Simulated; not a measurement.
CsCl in the zincblende structure, relaxed with r2SCAN, was run in a PAW code under altered settings. All numbers are computed, without spin polarisation but where a row says otherwise.

```yaml
crystal:
  lattice:
    - [0.00000, 3.90564, 3.90564]
    - [3.90564, 0.00000, 3.90564]
    - [3.90564, 3.90564, 0.00000]
  atoms:
    - { symbol: Cs, position: [0.00000, 0.00000, 0.00000] }
    - { symbol: Cl, position: [0.25000, 0.25000, 0.25000] }
```

The base run's other keys:
```yaml
kpoints:
  mp_grid: { grid: [4, 4, 4] }
hamiltonian:
  xc: hse06
scf:
  occupations: { method: fixed }
  n_extra_bands: 4
```

It takes 10 iterations with 2277 plane waves at 420 eV and 8 k points, and leaves a mean stress of -0.05 GPa. The gap over this mesh is 5.514 eV.

Outcomes, with energy and stress as changes against the base:

| setting | outcome | ΔF (meV/atom) | Δ mean stress (GPa) | gap on the mesh (eV) | iterations |
| --- | --- | --- | --- | --- | --- |
| scf.exx.ecutfock_ratio: 4 | converged | 0.0 | 0.0 | 5.514 | 10 |
| PBE hybrid, exx coeff 1.5, omega 0.5 1/Å | refused | – | – | – | – |
| PBE hybrid, exx coeff 0.35, omega 0.2078 1/Å | converged | – | 0.0 | 5.999 | 11 |
| PBE hybrid, exx coeff 0.4, omega 0.5 1/Å | converged | – | -0.1 | 5.291 | 10 |
| kpoints.mp_grid.grid: [2, 4, 6] | converged, warned | +0.6 | 0.0 | 5.513 | 13 |

A dash marks a value that wasn't obtained or can't be compared. Stress is positive in compression. Its mean hides that meshes of lower symmetry stress the axes unequally.

- PBE hybrid, exx coeff 1.5, omega 0.5 1/Å. It is rejected at once. Error: invalid value for `hamiltonian.xc.exx.coeff`: must be finite and in (0, 1]; got 1.5
- PBE hybrid, exx coeff 0.35, omega 0.2078 1/Å. That is 35 % exact exchange, screened with ω = 0.2078 1/Å, against HSE06's 25 % screened at 0.208 1/Å. The mean stress moves by 0.0 GPa and the gap on the mesh by +0.486 eV (to 5.999). Totals of different functionals aren't comparable.
- PBE hybrid, exx coeff 0.4, omega 0.5 1/Å. That is 40 % exact exchange, screened with ω = 0.5 1/Å, against HSE06's 25 % screened at 0.208 1/Å. The mean stress moves by -0.1 GPa and the gap on the mesh by -0.223 eV (to 5.291). Totals of different functionals aren't comparable.
- kpoints.mp_grid.grid: [2, 4, 6]. Energy, stress and gap stay within 1 meV an atom, 0.1 GPa and 0.005 eV of the base. The mesh breaks the crystal's symmetry, so the stress, and any force that symmetry no longer fixes, lose it too. Warned: symmetry narrowed by mesh.

Within 1 meV an atom, 0.1 GPa and 0.005 eV of the base stay: scf.exx.ecutfock_ratio: 4; kpoints.mp_grid.grid: [2, 4, 6].

Spin-orbit coupling is left out.

The program warns that its thresholds are loose for a hybrid's stress.

The meshes of the hybrids are coarse, so their gaps aren't converged to the digits shown.

Time and hardware: 5 of the runs behind this (inputs of 2 atoms) took 49 s to 2.3 min of wall time each (median 54 s), on 4 threads (processor not recorded). Among them: HSE06 single point, 55 s. Launch command: `dft run input.yaml --threads 4 --pin off --max-ram 3686MiB --backend cpu --events-out ev --progress --plain --runs-dir out`. The program was a development build.
